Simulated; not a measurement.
Method: DFT PBE, scalar-relativistic, plane waves, PAW. Settings: cutoff 420 eV, Γ-centred meshes spaced at most about 0.3 Å⁻¹, and about 0.25 Å⁻¹ or finer for metals (2π included), Gaussian smearing. No spin polarisation.

Temperature and zero-point effects are left out.

Two relaxed structures of Pt₂Cl:

A.

Space group R-3m:H (No. 166). a = 2.850 Å, b = 2.850 Å, c = 21.317 Å, α = 90.00°, β = 90.00°, γ = 120.00°
```csv
atom,site,symmetry,x,y,z
Pt,6c,3m,0.6667,0.3333,0.9462
Cl,3b,-3m,0.6667,0.3333,0.8333
```

B.

Space group P-62m (No. 189). a = 8.168 Å, b = 8.168 Å, c = 2.865 Å, α = 90.00°, β = 90.00°, γ = 120.00°
| atom | site | symmetry | x | y | z |
| --- | --- | --- | --- | --- | --- |
| Pt | 3f | m2m | 0.4464 | 0.0000 | 0.0000 |
| Pt | 3g | m2m | 0.7268 | 0.0000 | 0.5000 |
| Cl | 2c | -6.. | 0.3333 | 0.6667 | 0.0000 |
| Cl | 1b | -62m | 0.0000 | 0.0000 | 0.5000 |

**Question.** Which would you expect to be lower, and how large is the difference?

**Answer.** A is lower, by 291 meV/atom. A has space group R-3m (No. 166), 16.7 Å³/atom and no gap on its mesh; B has space group P-62m (No. 189), 18.4 Å³/atom and no gap. Counting Cl atoms around Pt (those within 1.25 times the shortest such distance or 1.15 times the sum of covalent radii; a slash parts the counts of unlike sites), A has Pt 1 and B has Pt 1/2. The denser one is the lower, and pressure would at first widen the difference. Even the lower one lies +0.24 eV/atom against the reference forms of the elements (uncorrected), so neither is stable at this level. Origin: A, invented, then shaken at random and relaxed again; B, invented. The lowest form computed isn't among them: it has space group P6/mmm (No. 191), 16.9 Å³/atom and lies 28 meV/atom below the best shown.

Spin–orbit coupling, which can matter for Pt, is left out. In R-3m, P-62m an odd number of electrons in the primitive cell allows no gap without spin; a larger cell or a magnetic state could open one. A magnetic state wasn't ruled out in cells without spin, among them R-3m, P-62m. Cells relaxed within their symmetry can be saddle points. Some structure types and database cells were kept out of the candidates from the start, so a known form may be missing.
